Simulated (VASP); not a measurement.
# MoS2 in VASP: single point with PBEsol+D4

Aim: the single point of MoS2 with PBEsol+D4.

Everything below comes from runs of VASP 6.6.1. Logs are shortened: lines on timing, memory, paths and dates and some standing lists are left out, and cuts for length are marked.

## (1) The structure

The cell holds a slab with vacuum, 3 atoms: a = 3.125 Å, b = 3.125 Å, c = 27.614 Å, α = 90.00°, β = 90.00°, γ = 120.00°.

The cell was built by a generator and needn't be a form met in nature.

## (2) Single point, PBEsol+D4

The input, INCAR:

```
SYSTEM = MoS2
PREC     = Accurate       ! precision mode
ENCUT    = 520            ! plane-wave cutoff, eV
EDIFF    = 1E-6           ! SCF threshold, eV
ISMEAR   = 0              ! smearing method
SIGMA    = 0.04           ! smearing width, eV
LREAL    = .FALSE.        ! projectors in reciprocal space
LASPH    = .TRUE.         ! aspherical terms in the spheres
NELM     = 100            ! most SCF steps
ALGO     = Normal         ! electronic algorithm
ISIF     = 2              ! what is computed and relaxed
LWAVE    = .FALSE.        ! write WAVECAR
LCHARG   = .TRUE.         ! write CHGCAR
LDIPOL   = .TRUE.       
IDIPOL   = 3            
DIPOL    = 0.5 0.5 0.660
GGA      = PS             ! functional
IVDW     = 13             ! dispersion correction
LELF     = .TRUE.         ! ELF
LVHAR    = .TRUE.       
LVACPOTAV= .TRUE.       
NBANDS   = 20             ! bands
```

The input, KPOINTS:

```
regular mesh
0
G
  12 12 1
  0 0 0
```

The input, POSCAR:

```
MoS2
1.0
    3.1251708047      0.0000000000      0.0000000000
   -1.5625854024      2.7064773081      0.0000000000
    0.0000000000      0.0000000000     27.6140224765
S Mo
2 1
Direct
    0.6666666667      0.3333333333      0.6015458961
    0.6666666667      0.3333333333      0.7179839918
    0.3333333333      0.6666666667      0.6618635212
```

Potentials or basis: VASP PAW PBE potentials, release 64 (S, Mo_sv).

The run is started by

```console
$ cat potpaw_PBE.64/S/POTCAR potpaw_PBE.64/Mo_sv/POTCAR > POTCAR
$ mpirun -np 1 vasp_std > vasp.out
```

OUTCAR:

```text
SYSTEM = MoS2
   PREC = Accurate
   ENCUT = 520
   EDIFF = 1E-6
   ISMEAR = 0
   LREAL = .FALSE.
   LASPH = .TRUE.
   NELM = 100
   ISIF = 2
   GGA = PS
   IVDW = 13

 ion  position               nearest neighbor table
   1  0.667  0.333  0.602-   3 2.46   3 2.46   3 2.46
   2  0.667  0.333  0.718-   3 2.38   3 2.38   3 2.38
   3  0.333  0.667  0.662-   2 2.38   2 2.38   2 2.38   1 2.46   1 2.46   1 2.46

  LATTYP: Found a hexagonal cell.
 ALAT       =     3.1251708047
 C/A-ratio  =     8.8360042385

  Lattice vectors:

 A1 = (   3.1251708047,   0.0000000000,   0.0000000000)
 A2 = (  -1.5625854024,   2.7064773081,   0.0000000000)
 A3 = (   0.0000000000,   0.0000000000,  27.6140224765)

Analysis of symmetry for initial positions (statically):
=====================================================================
 Subroutine PRICEL returns:
 Original cell was already a primitive cell.

 Routine SETGRP: Setting up the symmetry group for a
 hexagonal supercell.

 Subroutine GETGRP returns: Found  6 space group operations
 (whereof  6 operations were pure point group operations)
 out of a pool of 24 trial point group operations.

The static configuration has the point symmetry C_3v.

Analysis of symmetry for dynamics (positions and initial velocities):
=====================================================================
 Subroutine PRICEL returns:
 Original cell was already a primitive cell.

 Routine SETGRP: Setting up the symmetry group for a
 hexagonal supercell.

 Subroutine GETGRP returns: Found  6 space group operations
 (whereof  6 operations were pure point group operations)
 out of a pool of 24 trial point group operations.

The dynamic configuration has the point symmetry C_3v.

 Subroutine INISYM returns: Found  6 space group operations
 (whereof  6 operations are pure point group operations),
 and found     1 'primitive' translations

----------------------------------------------------------------------------------------

                                     Primitive cell

  volume of cell :     233.5650

  direct lattice vectors                    reciprocal lattice vectors
     3.125170805  0.000000000  0.000000000     0.319982511  0.184741989  0.000000000
    -1.562585402  2.706477308  0.000000000     0.000000000  0.369483977  0.000000000
     0.000000000  0.000000000 27.614022477     0.000000000  0.000000000  0.036213485

  length of vectors
     3.125170805  3.125170805 27.614022477     0.369483977  0.369483977  0.036213485

  position of ions in fractional coordinates (direct lattice)
     0.666666667  0.333333333  0.601545896
     0.666666667  0.333333333  0.717983992
     0.333333333  0.666666667  0.661863521

  ion indices of the primitive-cell ions
   primitive index   ion index
                 1           1
                 2           2
                 3           3

----------------------------------------------------------------------------------------

 KPOINTS: regular mesh

Automatic generation of k-mesh.
 Grid dimensions read from file:
 generate k-points for:   12   12    1

 Generating k-lattice:

  Cartesian coordinates                     Fractional coordinates (reciprocal lattice)
     0.026665209  0.015395166  0.000000000     0.083333333  0.000000000  0.000000000
     0.000000000  0.030790331  0.000000000     0.000000000  0.083333333  0.000000000
     0.000000000  0.000000000  0.036213485     0.000000000  0.000000000  1.000000000

  Length of vectors
     0.030790331  0.030790331  0.036213485

  Shift w.r.t. Gamma in fractional coordinates (k-lattice)
     0.000000000  0.000000000  0.000000000

 Subroutine IBZKPT returns following result:
 ===========================================

 Found     19 irreducible k-points:

 Following reciprocal coordinates:
            Coordinates               Weight
  0.000000  0.000000  0.000000      1.000000
  0.083333  0.000000  0.000000      6.000000
  0.166667  0.000000  0.000000      6.000000
  0.250000  0.000000  0.000000      6.000000
  0.333333  0.000000  0.000000      6.000000
  0.416667  0.000000  0.000000      6.000000
[... 11 lines left out ...]
  0.333333  0.250000  0.000000     12.000000
  0.333333  0.333333  0.000000      2.000000
   k-points           NKPTS =     19   k-points in BZ     NKDIM =     19   number of bands    NBANDS=     20
   number of dos      NEDOS =    301   number of ions     NIONS =      3
   total plane-waves  NPLWV = 120960
   dimension x,y,z NGX =    24 NGY =   24 NGZ =  210
   dimension x,y,z NGXF=    48 NGYF=   48 NGZF=  420
   ions per type =               2   1
   NGX,Y,Z   is equivalent  to a cutoff of  12.77, 12.77, 12.64 a.u.
   NGXF,Y,Z  is equivalent  to a cutoff of  25.53, 25.53, 25.29 a.u.
 SYSTEM =  MoS2
   PREC   = accura    normal or accurate (medium, high low for compatibility)
   ISTART =      0    job   : 0-new  1-cont  2-samecut
   ICHARG =      2    charge: 1-file 2-atom 10-const
   ISPIN  =      1    spin polarized calculation?
   LNONCOLLINEAR =      F non collinear calculations
   LSORBIT =      F    spin-orbit coupling
   LASPH  =      T    aspherical Exc in radial PAW
   ENCUT  =  520.0 eV  38.22 Ry    6.18 a.u.   5.81  5.81 51.34*2*pi/ulx,y,z
   NELM   =    100;   NELMIN=  2; NELMDL= -5     # of ELM steps
   EDIFF  = 0.1E-05   stopping-criterion for ELM
   LREAL  =      F    real-space projection
   EDIFFG = 0.1E-04   stopping-criterion for IOM
   NSW    =      0    number of steps for IOM
   IBRION =     -1    ionic relax: 0-MD 1-quasi-New 2-CG
   NFREE  =      0    steps in history (QN), initial steepest desc. (CG)
   ISIF   =      2    stress and relaxation
   ISYM   =      2    0-nonsym 1-usesym 2-fastsym
   POTIM  = 0.5000    time-step for ionic-motion
   TEBEG  =    0.0;   TEEND  =   0.0 temperature during run
   PSTRESS=    0.0 pullay stress
   NELECT =      26.0000    total number of electrons
   NUPDOWN=      -1.0000    fix difference up-down
   EMIN   =  10.00;   EMAX   =-10.00  energy-range for DOS
   EFERMI =   0.00;   METHOD = LEGACY
   ISMEAR =     0;   SIGMA  =   0.04  broadening in eV -4-tet -1-fermi 0-gaus
   EFERMI_NEDOS =   21; number of points for ismear=-14 and -15
   IALGO  =     38    algorithm
   IMIX   =      4    mixing-type and parameters
     AMIX     =   0.40;   BMIX     =  1.00
     AMIX_MAG =   1.60;   BMIX_MAG =  1.00
  volume/ion in A,a.u.               =      77.86       525.39
  Fermi-wavevector in a.u.,A,eV,Ry     =   0.787523  1.488203  8.438235  0.620193
  Thomas-Fermi vector in A             =   1.892281
   LORBIT       =      0    0 simple, 1 ext, 2 COOP (PROOUT), +10 PAW based schemes
   GGA     = PS    functional components
   LHFCALC =     F    Hartree Fock is set to
   AEXX    =    0.0000 exact exchange contribution
   IVDW    =    13    specifies the selected vdW correction
   LEPSILON=     F    determine dielectric tensor
   LRPA    =     F    only Hartree local field effects (RPA)
 non-spin polarized calculation
 Gauss-broadening in eV      SIGMA  =   0.04
  energy-cutoff  :      520.00
  volume of cell :      233.57
 maximum number of plane-waves:      6328
 NGX is ok and might be reduce to    24
   NGX = 11   NGY = 11   NGZ =103

 dipolmoment           0.000000      0.000000     -0.003508 electrons x Angstroem

 number of electron      25.9999999 magnetization

 dipolmoment           0.000000      0.000000      0.003252 electrons x Angstroem

 Free energy of the ion-electron system (eV)
  ---------------------------------------------------
  ext. energy  EPLUGINS =         0.00000000
  ---------------------------------------------------
  free energy    TOTEN  =       -23.33874097 eV

  energy without entropy =      -23.33874097  energy(sigma->0) =      -23.33874097

 E-fermi :  -2.6602     XC(G=0):  -2.8635

 val. band max:       -2.9656424448   @ k =   0.3333   0.3333   0.0000
 cond. band min:      -1.2440694329   @ k =   0.1667   0.1667   0.0000
 fundamental gap:      1.7215730119
 Fermi energy:        -2.6602356464

 k-point     1 :       0.0000    0.0000    0.0000
  band No.  band energies     occupation
      1     -63.7005      2.00000
      2     -37.9085      2.00000
      3     -37.6182      2.00000
      4     -37.6182      2.00000
      5     -17.1298      2.00000
      6     -15.9157      2.00000
[... 12 lines left out ...]
     19       2.6181      0.00000
     20       2.9843      0.00000

 k-point     2 :       0.0833    0.0000    0.0000
  band No.  band energies     occupation
      1     -63.6974      2.00000
      2     -37.9025      2.00000
      3     -37.6487      2.00000
      4     -37.6251      2.00000
      5     -17.0199      2.00000
      6     -15.8641      2.00000
[... 12 lines left out ...]
     19       2.7633      0.00000
     20       3.1388      0.00000

 k-point     3 :       0.1667    0.0000    0.0000
  band No.  band energies     occupation
      1     -63.6887      2.00000
      2     -37.8864      2.00000
      3     -37.7312      2.00000
      4     -37.6440      2.00000
      5     -16.7061      2.00000
      6     -15.7166      2.00000
[... 12 lines left out ...]
     19       3.1783      0.00000
     20       3.5677      0.00000

 k-point     4 :       0.2500    0.0000    0.0000
  band No.  band energies     occupation
      1     -63.6768      2.00000
      2     -37.8648      2.00000
      3     -37.8418      2.00000
      4     -37.6696      2.00000
      5     -16.2390      2.00000
      6     -15.4963      2.00000
[... 12 lines left out ...]
     19       3.8192      0.00000
     20       4.2589      0.00000

 k-point     5 :       0.3333    0.0000    0.0000
  band No.  band energies     occupation
      1     -63.6649      2.00000
      2     -37.9521      2.00000
      3     -37.8416      2.00000
      4     -37.6951      2.00000
      5     -15.7129      2.00000
      6     -15.2435      2.00000
[... 12 lines left out ...]
     19       4.5066      0.00000
     20       4.8480      0.00000

 k-point     6 :       0.4167    0.0000    0.0000
  band No.  band energies     occupation
      1     -63.6562      2.00000
      2     -38.0310      2.00000
      3     -37.8253      2.00000
      4     -37.7137      2.00000
      5     -15.2894      2.00000
      6     -15.0117      2.00000
[... 12 lines left out ...]
     19       4.7200      0.00000
     20       4.9321      0.00000

 k-point     7 :       0.5000    0.0000    0.0000
  band No.  band energies     occupation
      1     -63.6530      2.00000
      2     -38.0597      2.00000
      3     -37.8193      2.00000
      4     -37.7205      2.00000
      5     -15.1390      2.00000
      6     -14.8969      2.00000
[... 12 lines left out ...]
     19       4.8095      0.00000
     20       5.2015      0.00000
[... 162 lines left out ...]
 k-point    15 :       0.3333    0.1667    0.0000
  band No.  band energies     occupation
      1     -63.6530      2.00000
      2     -38.0045      2.00000
      3     -37.8194      2.00000
      4     -37.7783      2.00000
      5     -15.1500      2.00000
      6     -14.8981      2.00000
[... 12 lines left out ...]
     19       5.5779      0.00000
     20       5.7906      0.00000

 k-point    16 :       0.4167    0.1667    0.0000
  band No.  band energies     occupation
      1     -63.6502      2.00000
      2     -38.0236      2.00000
      3     -37.8142      2.00000
      4     -37.7903      2.00000
      5     -15.0264      2.00000
      6     -14.7835      2.00000
[... 12 lines left out ...]
     19       6.0123      0.00000
     20       6.2939      0.00000

 k-point    17 :       0.2500    0.2500    0.0000
  band No.  band energies     occupation
      1     -63.6530      2.00000
      2     -37.9783      2.00000
      3     -37.8194      2.00000
      4     -37.8054      2.00000
      5     -15.1543      2.00000
      6     -14.8976      2.00000
[... 12 lines left out ...]
     19       5.4328      0.00000
     20       5.7620      0.00000

 k-point    18 :       0.3333    0.2500    0.0000
  band No.  band energies     occupation
      1     -63.6486      2.00000
      2     -37.9834      2.00000
      3     -37.8499      2.00000
      4     -37.8112      2.00000
      5     -14.9619      2.00000
      6     -14.7144      2.00000
[... 12 lines left out ...]
     19       5.2453      0.00000
     20       6.3543      0.00000

 k-point    19 :       0.3333    0.3333    0.0000
  band No.  band energies     occupation
      1     -63.6470      2.00000
      2     -37.9483      2.00000
      3     -37.9035      2.00000
      4     -37.8082      2.00000
      5     -14.8968      2.00000
      6     -14.6375      2.00000
[... 12 lines left out ...]
     19       4.4800      0.00000
     20       6.6562      0.00000

------------------------ aborting loop because EDIFF is reached ----------------------------------------

  DFT-D4 for vdW energy calculation

  Edisp (eV):   -0.50978

  FORCE on cell =-STRESS in cart. coord.  units (eV):
  Direction    XX          YY          ZZ          XY          YZ          ZX
  --------------------------------------------------------------------------------------
  -------------------------------------------------------------------------------------
  Total      -0.82937    -0.82937    -2.67269     0.00000     0.00000    -0.00000
  in kB      -5.68922    -5.68922   -18.33375     0.00000     0.00000    -0.00000
  external pressure =       -9.90 kB  Pullay stress =        0.00 kB

 VOLUME and BASIS-vectors are now :
 -----------------------------------------------------------------------------
  energy-cutoff  :      520.00
  volume of cell :      233.57
      direct lattice vectors                 reciprocal lattice vectors
     3.125170805  0.000000000  0.000000000     0.319982511  0.184741989  0.000000000
    -1.562585402  2.706477308  0.000000000     0.000000000  0.369483977  0.000000000
     0.000000000  0.000000000 27.614022477     0.000000000  0.000000000  0.036213485

 POSITION                                       TOTAL-FORCE (eV/Angst)
 -----------------------------------------------------------------------------------
      1.56259      0.90216     16.61110         0.000000      0.000000      1.621336
      1.56259      0.90216     19.82643         0.000000      0.000000      0.027609
     -0.00000      1.80432     18.27671        -0.000000     -0.000000     -1.648945
 -----------------------------------------------------------------------------------
    total drift:                                0.000000     -0.000000      0.000374

  FREE ENERGIE OF THE ION-ELECTRON SYSTEM (eV)
  ---------------------------------------------------
  free  energy   TOTEN  =       -23.8485208905 eV

  energy  without entropy=      -23.8485208905  energy(sigma->0) =      -23.84852089

 vacuum level on the upper side and lower side of the slab         2.933         2.863
```

It took 1.9 min on 1 thread of Intel Xeon Platinum 8488C (Sapphire Rapids), shared host; peak memory 0.35 GiB.

What came out:

```yaml
Free_energy: -23.8485 eV
Largest_force: 1.649 eV/Å
Band_gap_on_the_k_mesh: 1.72 eV, indirect (least direct gap 1.94 eV)
Dispersion_energy_per_atom: -0.170 eV
Ionisation_potential_of_the_upper_face: 5.90 eV
```

Forces in eV/Å, atoms in the order of the input:
```
S    0.000  0.000  1.621
S    0.000  0.000  0.028
Mo   0.000  0.000 -1.649
```

Levels at points of the mesh, in eV from the valence-band top:
| k point | band 10 | band 11 | band 12 | band 13 | band 14 | band 15 | band 16 | band 17 |
| --- | --- | --- | --- | --- | --- | --- | --- | --- |
| (0.00, 0.00, 0.00) | -2.09 | -1.21 | -1.21 | -0.27 | 2.78 | 2.78 | 3.17 | 3.17 |
| (0.50, 0.00, 0.00) | -3.04 | -2.10 | -0.72 | -0.69 | 2.48 | 2.87 | 3.81 | 4.29 |

Caveat: the PAW data sets were made with another functional, which shifts forces and pressure a little.
